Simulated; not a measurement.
# Cs on Cd(0001): change of the work function

How does one ordered layer of Cs (fcc site) change the work function of Cd(0001), and what dipole does each adsorbate carry?

Calculated with an electronic-structure code; plane-wave DFT, PBE, built-in PAW, in the first sound run; inputs show where later runs differ.

## Step 1: Set-up

The cell holds 4 atoms: 4 Cd. Its edges and angles: a = 2.980 Å, b = 2.980 Å, c = 26.430 Å, α = 90.0°, β = 90.0°, γ = 60.0°. Vacuum lies along c.

## Step 2: The clean slab

The bare slab comes first, as the zero from which every change is counted. The two lowest layers are held at bulk places and the upper ones relax. The dipole correction removes the false field that a one-sided slab makes across the periodic vacuum, so each face gets a flat vacuum level of its own.

input.yaml reads:

```yaml
crystal:
  lattice:
    - [2.98, 0.0, 0.0]
    - [1.49, 2.5807557033, 0.0]
    - [0.0, 0.0, 26.43042]
  atoms:
    - { symbol: Cd, position: [0.6666666667, 0.6666666667, 0.3405167228] }
    - { symbol: Cd, position: [0.0, 0.0, 0.4468389076] }
    - { symbol: Cd, position: [0.6666666667, 0.6666666667, 0.5531610924] }
    - { symbol: Cd, position: [0.0, 0.0, 0.6594832772] }
kpoints:
  mp_grid: { grid: [12, 12, 1] }
hamiltonian:
  xc: pbe
scf:
  occupations: { method: fermi_dirac, width: 0.1 }
  convergence: { dr2_threshold: 1.0e-08 }
efield:
  axis: 3
  dipole_correction: true
  ramp_position: 0.97
  ramp_width: 0.06
relax:
  f_tol: 0.02
  max_steps: 60
  constraints: [{ sites: [0, 1] }]
output:
  write_potential: true
  write_density: true
  volumetric_format: npy
```

Command:

```
$ dft run input.yaml --threads 4 --pin off --max-ram 12288MiB --backend cpu --events-out ev --progress --plain --runs-dir out
```

Numbers of over 12 decimals in the logs are rounded to 6 here.

The log of the run:

```text
Engine: dft, aarch64-unknown-linux-gnu
Pseudopotentials: kind: paw
Pseudopotential: Cd, paw, valence charge 20, recommended cutoff 420 eV (normal), Cd.paw
Functional definition: PBE
  parameter kappa = 0.804
  parameter beta = 0.066725
  exchange = pbe_x(kappa = kappa, mu = beta*pi^2/3)
  correlation = pbe_c(beta = beta)
Crystal: 4 atoms, lattice volume = 203.267 Å³
Basis set: ecut = 420 eV, 3869 PW (Γ), exchange–correlation on 40×40×360 points (8 copies of the dense FFT grid, shifted against one another)
Bands: 48, of which v1, the nominal top of the filled ones, is band 40 counted from 1 (39 counted from 0)
Symmetry: 6 space group operations
k-points: 19 of 144 (time reversal used)
Non-local potential: Cd, projectors of the file, l = 0: 3, l = 1: 2, l = 2: 2, l = 3: 1
PAW form: soft (Blöchl's): semilocal exchange-correlation on the pseudo side does not see the compensation charge
PAW one-centre angular grid: Cd, 590 points (default); XC on 64 Gauss nodes
Initial density: superposition of atomic densities (neutral atoms: chi_scale 0, normalization atom), corrected by the library's trained network
Initial wavefunctions: pseudopotential atomic-orbital guess
Functional: x = pbe(κ = 0.804, μ = 0.219515), c = pbe(β = 0.066725)
SCF iter   1: F=—  HF=-33017.631584 eV  |F-HF|=—  |Δ(HF+E_count)|=         —  Δρ=1.38e-3  dr2=2.51e-2  ethr=1.77e-3  p=0.000 e·Å  D=1.02e-13 V/Å  ΔV_dip=-0.00 eV  dr2_dipole=2.75e-8  V_vac-E_F(+/−)=3.81/3.81 eV  ⟨swp⟩=9.7  Hψ=4053  notcnv=0  defer=7
efield: sawtooth ramp at fractional position 0.9700 (set: `efield.ramp_position`, or a place that a band, a saddle search or an elastic batch's reference lends), width 0.0600; the density the first Hamiltonian is built on has a dipole p = 0.000 e·Å; the dipole correction subtracts the counter field D = 1.02e-13 V/Å, which shifts the + side's vacuum level by -0.00 eV against the − side's; the planar-averaged density in the ramp window peaks in size at 1.8e-5 e/Å³
preconditioner: auto → LDOS  [metal: Δε(μ)=0.210 eV  Ē_g=12.060 eV  σ=0.100 eV  W_gap=0.42  n_scr=18 (ndim 8)  ℏωp=18.0 eV  f_vac=0.547  D(μ)=0.99/eV (n_scr^D=6)  β→1.0]
SCF iter   2: F=—  HF=-33017.633049 eV  |F-HF|=—  |Δ(HF+E_count)|=   1.46e-3  Δρ=1.55e-3  dr2=5.79e-3  ethr=3.14e-5  p=-0.000 e·Å  D=-5.87e-6 V/Å  ΔV_dip=0.00 eV  dr2_dipole=1.11e-8  V_vac-E_F(+/−)=3.72/3.72 eV  ⟨swp⟩=2.3  Hψ=1700  notcnv=0  defer=18
SCF iter   3: F=—  HF=-33017.631587 eV  |F-HF|=—  |Δ(HF+E_count)|=   1.46e-3  Δρ=5.09e-4  dr2=8.00e-4  ethr=7.23e-6  p=-0.000 e·Å  D=-3.26e-6 V/Å  ΔV_dip=0.00 eV  dr2_dipole=5.88e-10  V_vac-E_F(+/−)=3.72/3.72 eV  ⟨swp⟩=2.0  Hψ=1475  notcnv=0  defer=18
SCF iter   4: F=—  HF=-33017.631440 eV  |F-HF|=—  |Δ(HF+E_count)|=   1.47e-4  Δρ=7.81e-5  dr2=4.91e-5  ethr=1.00e-6  p=0.000 e·Å  D=8.09e-6 V/Å  ΔV_dip=-0.00 eV  dr2_dipole=3.91e-10  V_vac-E_F(+/−)=3.71/3.71 eV  ⟨swp⟩=2.0  Hψ=1332  notcnv=0  defer=18
SCF iter   5: F=—  HF=-33017.631445 eV  |F-HF|=—  |Δ(HF+E_count)|=   4.71e-6  Δρ=3.08e-5  dr2=2.76e-6  ethr=6.13e-8  p=-0.000 e·Å  D=-3.03e-6 V/Å  ΔV_dip=0.00 eV  dr2_dipole=9.19e-10  V_vac-E_F(+/−)=3.71/3.71 eV  ⟨swp⟩=2.0  Hψ=1307  notcnv=0  defer=18
SCF iter   6: F=—  HF=-33017.631501 eV  |F-HF|=—  |Δ(HF+E_count)|=   5.60e-5  Δρ=7.70e-6  dr2=9.15e-8  ethr=3.45e-9  p=0.000 e·Å  D=5.16e-7 V/Å  ΔV_dip=-0.00 eV  dr2_dipole=3.90e-10  V_vac-E_F(+/−)=3.71/3.71 eV  ⟨swp⟩=2.0  Hψ=1356  notcnv=0  defer=18
SCF iter   7: F=—  HF=-33017.631501 eV  |F-HF|=—  |Δ(HF+E_count)|=   2.15e-7  Δρ=3.63e-6  dr2=4.15e-8  ethr=1.25e-11  p=-0.000 e·Å  D=-1.17e-6 V/Å  ΔV_dip=0.00 eV  dr2_dipole=2.26e-11  V_vac-E_F(+/−)=3.71/3.71 eV  ⟨swp⟩=9.2  Hψ=5929  notcnv=0
SCF iter   8: F=-33017.631501 eV  HF=-33017.631501 eV  |F-HF|=2.50e-9  |Δ(HF+E_count)|=   4.56e-9  Δρ=6.26e-7  dr2=1.09e-9  ethr=1.25e-11  p=0.000 e·Å  D=1.71e-8 V/Å  ΔV_dip=-0.00 eV  dr2_dipole=8.25e-12  V_vac-E_F(+/−)=3.71/3.71 eV  ⟨swp⟩=6.1  Hψ=5506  notcnv=0
SCF 1 converged in 8 iterations: F = -33017.631501 eV  dr2 = 1.09e-9
  greatest PAW one-centre occupation: 1.000 electrons in one spin orbital (limit 2), on the Cd atom at site 1 (counted from 0), in its partial waves of l = 0
relax step   1: F+E_penalty+E_count = -33017.63150095 eV  Δ(F+E_penalty+E_count) = +0.000e0 eV  max|allowed force component| = 9.971e-2 eV/Å  Δτ_max = 0.0000 Å  (8 SCF iters, accepted)
Initial density: handed on by an earlier stage of this run
Initial wavefunctions: those handed on with the density
iter 1 solved again at ethr=1.49e-5 eV; its pass at ethr=3.10e-3 eV (dr2=1.19e-2 eV) is discarded
SCF iter   1: F=—  HF=-33017.639744 eV  |F-HF|=—  |Δ(HF+E_count)|=         —  Δρ=2.20e-3  dr2=9.88e-3  ethr=1.49e-5  p=0.000 e·Å  D=2.21e-8 V/Å  ΔV_dip=-0.00 eV  dr2_dipole=3.50e-4  V_vac-E_F(+/−)=3.76/3.76 eV  ⟨swp⟩=2.0  Hψ=3559  notcnv=0  defer=17
efield: sawtooth ramp at fractional position 0.9700 (set: `efield.ramp_position`, or a place that a band, a saddle search or an elastic batch's reference lends), width 0.0600; the density the first Hamiltonian is built on has a dipole p = 0.000 e·Å; the dipole correction subtracts the counter field D = 2.21e-8 V/Å, which shifts the + side's vacuum level by -0.00 eV against the − side's; the planar-averaged density in the ramp window peaks in size at 1.6e-7 e/Å³
preconditioner: auto → LDOS  [insulator: Δε(μ)=0.265 eV  Ē_g=12.018 eV  σ=0.100 eV  W_gap=0.52  n_scr=18 (ndim 8)  ℏωp=18.0 eV  f_vac=0.541  D(μ)=0.80/eV (n_scr^D=6)  ε∞_Penn≈3.3  β→1.0]
SCF iter   2: F=—  HF=-33017.642173 eV  |F-HF|=—  |Δ(HF+E_count)|=   2.43e-3  Δρ=1.25e-3  dr2=9.75e-3  ethr=1.24e-5  p=0.004 e·Å  D=3.68e-3 V/Å  ΔV_dip=-0.10 eV  dr2_dipole=1.16e-3  V_vac-E_F(+/−)=3.62/3.72 eV  ⟨swp⟩=2.1  Hψ=1483  notcnv=0  defer=17
SCF iter   3: F=—  HF=-33017.640471 eV  |F-HF|=—  |Δ(HF+E_count)|=   1.70e-3  Δρ=3.04e-4  dr2=2.91e-4  ethr=1.22e-5  p=0.001 e·Å  D=1.25e-3 V/Å  ΔV_dip=-0.03 eV  dr2_dipole=3.18e-6  V_vac-E_F(+/−)=3.69/3.73 eV  ⟨swp⟩=2.0  Hψ=1374  notcnv=0  defer=17
SCF iter   4: F=—  HF=-33017.640507 eV  |F-HF|=—  |Δ(HF+E_count)|=   3.55e-5  Δρ=1.41e-4  dr2=8.73e-5  ethr=3.64e-7  p=0.002 e·Å  D=1.68e-3 V/Å  ΔV_dip=-0.04 eV  dr2_dipole=4.05e-6  V_vac-E_F(+/−)=3.68/3.72 eV  ⟨swp⟩=2.0  Hψ=1433  notcnv=0  defer=17
SCF iter   5: F=—  HF=-33017.640517 eV  |F-HF|=—  |Δ(HF+E_count)|=   1.04e-5  Δρ=2.05e-5  dr2=1.26e-6  ethr=1.09e-7  p=0.002 e·Å  D=1.57e-3 V/Å  ΔV_dip=-0.04 eV  dr2_dipole=1.75e-8  V_vac-E_F(+/−)=3.68/3.72 eV  ⟨swp⟩=2.0  Hψ=1350  notcnv=0  defer=17
SCF iter   6: F=—  HF=-33017.640549 eV  |F-HF|=—  |Δ(HF+E_count)|=   3.15e-5  Δρ=8.02e-6  dr2=1.16e-7  ethr=1.57e-9  p=0.002 e·Å  D=1.60e-3 V/Å  ΔV_dip=-0.04 eV  dr2_dipole=9.69e-9  V_vac-E_F(+/−)=3.68/3.72 eV  ⟨swp⟩=2.2  Hψ=1434  notcnv=0  defer=17
SCF iter   7: F=-33017.640549 eV  HF=-33017.640549 eV  |F-HF|=9.15e-9  |Δ(HF+E_count)|=   1.14e-7  Δρ=2.00e-6  dr2=6.24e-9  ethr=1.25e-11  p=0.002 e·Å  D=1.60e-3 V/Å  ΔV_dip=-0.04 eV  dr2_dipole=1.54e-10  V_vac-E_F(+/−)=3.68/3.72 eV  ⟨swp⟩=7.0  Hψ=6022  notcnv=0
SCF 2 converged in 7 iterations: F = -33017.640549 eV  dr2 = 6.24e-9
relax step   2: F+E_penalty+E_count = -33017.64054892 eV  Δ(F+E_penalty+E_count) = -9.048e-3 eV  max|allowed force component| = 6.113e-3 eV/Å  Δτ_max = 0.1781 Å  (7 SCF iters, accepted)
NSCF: frozen V_eff on 19 k-points
the band table was solved once a step of the walk had ended and its energy, with any forces and stress, was formed, with the checks that follow a solve (4446 applications of the Hamiltonian). They found nothing against the state; the energy, forces and stress were not computed again (output.eigenvalues in the input reference)
WARN: The output density's exchange-correlation potential varies sharply where the density is thin. Do not read a vacuum level from v_tot or v_xc, or from such a field of the output density. On a cell that repeats whose density bears no net charge and no dipole along the vacuum's axis use v_es (v_loc + v_h of the components); under efield.dipole_correction with no amplitude use v_es + v_field, which holds any externa [...]
SCF converged after 7 iterations
Free energy (F): -33017.640549 eV
Harris-Foulkes:  -33017.640549 eV  (|F-HF|=9.15e-9)
Internal energy: -33017.612923 eV  (E = F + TS)
E sigma→0 (E₀):  -33017.626736 eV
Entropy (-TS):   -0.027626 eV (-6.906 meV/atom)
Fermi energy:    4.144537 eV
Dipole field:    D = 0.001584 V/Å  (p = 0.001780 e·Å, saw-weighted, corrected)
Work function:   Φ+ = 3.6822 eV   Φ− = 3.7241 eV
Levels:          The Fermi level and band energies are counted from a zero that moves with the ramp; work functions are not
--- Per-component energies (eV) ---
  E_band       = -2421.040265
  E_kinetic    = 2018.443872
  E_local      = -122192.253947  (includes V_loc(G=0)·N_el)
  E_nonlocal   = 127.807335
  E_hartree    = 60332.743816
  E_xc         = -708.090272
  E_vxc        = -888.068334  (∫ρ·V_xc dr)
  E_paw        = -16327.742713  (= ΣΔE_a)
  E_vpaw       = -2152.442974  (= ΣTr[D̂ρ^β])
  E_aug_tail   = 0.000057  (compensation charges beyond the density's cutoff)
  E_efield     = 0.000001  (sawtooth field / dipole correction)
  E_vefield    = -0.008574  (∫n·V_field dr)
  E_ewald      = 43731.478928
  E_smearing   = -0.027626  (= −TS)
  E_closure    = 0.000000  (closes the sum)
  Σ components = -33017.640549   (vs F -33017.640549, Δ=0.00e0)
--- Forces (eV/Å), atoms counted from 1 ---
  atom   1  Cd    -0.00000000     0.00000000    -0.09624144
  atom   2  Cd     0.00000000    -0.00000000     0.08841230
  atom   3  Cd    -0.00000000     0.00000000     0.00611307
  atom   4  Cd     0.00000000    -0.00000000     0.00171192
  max |Σ_I F_I| component: 4.15e-6 eV/Å
--- Band table (eV; the first three rows and the last of 19) ---
  k-point 0: bands = [... 36 lower, -4.3256, -3.5061, -2.1098, -0.3551, 1.9971, 4.3475, 6.6311, 7.6312, ... 4 higher]
  k-point 1: bands = [... 36 lower, -4.1380, -3.3226, -1.9397, -0.2189, 2.2308, 4.5289, 6.7877, 7.7903, ... 4 higher]
  k-point 2: bands = [... 36 lower, -3.6322, -2.8059, -1.4444, 0.1986, 2.8961, 5.0628, 7.2534, 8.2656, ... 4 higher]
  k-point 18: bands = [... 36 lower, 4.4533, 4.4803, 4.8892, 5.1523, 5.1844, 5.6216, 6.3324, 6.3553, ... 4 higher]
--- Relaxed structure (2 steps of the walk, 2 accepted, 0 SCFs on fresh bases) ---
  F+E_penalty+E_count = -33017.64054892 eV   max|allowed force component| = 6.113e-3 eV/Å
  atoms:
    - { symbol: Cd, position: [0.666667, 0.666667, 0.3405167228] }
    - { symbol: Cd, position: [0.0, 0.0, 0.446839] }
    - { symbol: Cd, position: [0.666667, 0.666667, 0.556665] }
    - { symbol: Cd, position: [2.2112517910430254e-18, 0, 0.666220] }
```

Run time: 7.6 s. Hardware: 4 threads of Arm Neoverse V2, shared host; peak memory 0.53 GiB.

Relaxation path:

```
step  energy less that of the first step (eV)  largest force component (eV/Å)
   1                                   0.0000                          0.0997
   2                                  -0.0090                          0.0061
```

The run keeps the 6 symmetry operations that it works with, so distortions that break them were not tested.

The atoms that moved most (Å):

```csv
atom,dx,dy,dz,length
Cd4,0.000,0.000,0.178,0.178
Cd3,0.000,0.000,0.093,0.093
```

Final coordinates:

```xyz
4
Lattice="2.9800 0.0000 0.0000 1.4900 2.5808 0.0000 0.0000 0.0000 26.4304" Properties=species:S:1:pos:R:3
Cd    2.9800    1.7205    9.0000
Cd    0.0000    0.0000   11.8101
Cd    2.9800    1.7205   14.7129
Cd    0.0000    0.0000   17.6085
```

Numbers from this step:

```yaml
energy_at_zero_smearing: -33017.6267 eV
work_function_upper_face: 3.682 eV
work_function_lower_face: 3.724 eV
dipole_along_the_normal: 0.001780 e·Å
step_between_the_vacuum_levels: -0.04188 eV
```

Running mean over 2.81 Å of the planar mean; the ramp of the sawtooth is left out. Table of electron's electrostatic potential energy less the Fermi level by z:

```csv
z (Å),electron's electrostatic potential energy less the Fermi level (eV)
3.5,3.72
4.0,3.72
4.5,3.72
5.0,3.71
5.5,3.69
6.0,3.60
6.5,3.28
7.0,2.15
7.5,-0.103
8.0,-2.61
8.5,-4.21
9.0,-4.70
9.5,-4.81
10.0,-4.84
10.5,-4.86
11.0,-4.87
11.5,-4.86
12.0,-4.81
12.5,-4.64
13.0,-4.44
13.5,-4.43
14.0,-4.61
14.5,-4.77
15.0,-4.76
15.5,-4.58
16.0,-4.41
16.5,-4.43
17.0,-4.61
17.5,-4.69
18.0,-4.37
18.5,-3.08
19.0,-0.693
19.5,1.72
20.0,3.10
20.5,3.52
21.0,3.64
21.5,3.67
22.0,3.68
22.5,3.68
23.0,3.68
```

The relaxation took 2 steps and lowered the energy by 0.0090 eV; the largest force on the free atoms ends at 0.0061 eV/Å.

The work function of the upper face is 3.68 eV.

(Continued in part 2 of 4.)

[Logs are printed without paths, hosts, clocks, repeated set-up lines and the standing remarks that a program may print on its own settings, such as how far it seeks lower states.]

[Hosts, paths, dates, database ids (printed as entryN), source tags and the programs' standing remarks are cut or masked in the printed files.]

[Maps of the electrostatic potential energy from the program leave out the sawtooth potential of an applied field or a dipole correction, so their vacuum need not be flat; planar profiles and work functions include it.]
